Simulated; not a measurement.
All numbers below come from DFT PBE, scalar-relativistic, plane waves, PAW. Several structures of GaSb₅ were relaxed, and the powder pattern of one of them was computed from 10° to 70° in 2θ (λ = 1.5406 Å; lines under 1 % are left out).

Cu Kα1 powder pattern (kinematic, no thermal factors).
2θ (°) (relative intensity): 22.21 (1), 27.87 (3), 30.56 (25), 31.08 (1), 32.59 (3), 33.59 (23), 34.98 (100), 41.83 (1), 46.05 (14), 54.32 (19), 55.65 (4), 60.97 (16), 62.14 (2), 63.61 (3), 65.40 (19), 66.25 (15)

**Question.** Which structure gives it?
A.

```
Ga Sb
1.0
     3.37521    0.00000    0.00000
    -1.68761    2.92302    0.00000
     0.00000    0.00000   15.99338
Ga Sb
1 5
Direct
  0.00000 0.00000 0.00000
  0.66667 0.33333 0.84722
  0.00000 0.00000 0.67150
  0.66667 0.33333 0.50000
  0.00000 0.00000 0.32850
  0.66667 0.33333 0.15278
```

B.

```
Ga Sb
1.0
     6.17738    0.00000    0.00000
    -3.08869    5.34976    0.00000
     0.00000    0.00000    5.59251
Ga Sb
1 5
Direct
  0.00000 0.00000 0.00000
  0.50000 0.00000 0.50000
  0.50000 0.50000 0.50000
  0.00000 0.50000 0.50000
  0.33333 0.66667 0.00000
  0.66667 0.33333 0.00000
```

C.

```
Ga Sb
1.0
     0.00000    4.42929    4.42929
     4.42929    0.00000    4.42929
     4.42929    4.42929    0.00000
Ga Sb
1 5
Direct
  0.00000 0.00000 0.00000
  0.37484 0.37484 0.87549
  0.87549 0.37484 0.37484
  0.75000 0.75000 0.75000
  0.37484 0.37484 0.37484
  0.37484 0.87549 0.37484
```

**Answer.** A. Its strongest line, at 2θ = 34.98°, has d = λ/(2 sin θ) = 2.563 Å and is the (1 0 3) reflection of the conventional P-6m2 cell with a = 3.375 Å, c = 15.993 Å. The others have their strongest lines at 33.1° (B); 33.5° (C).

The cells needn't be stable.
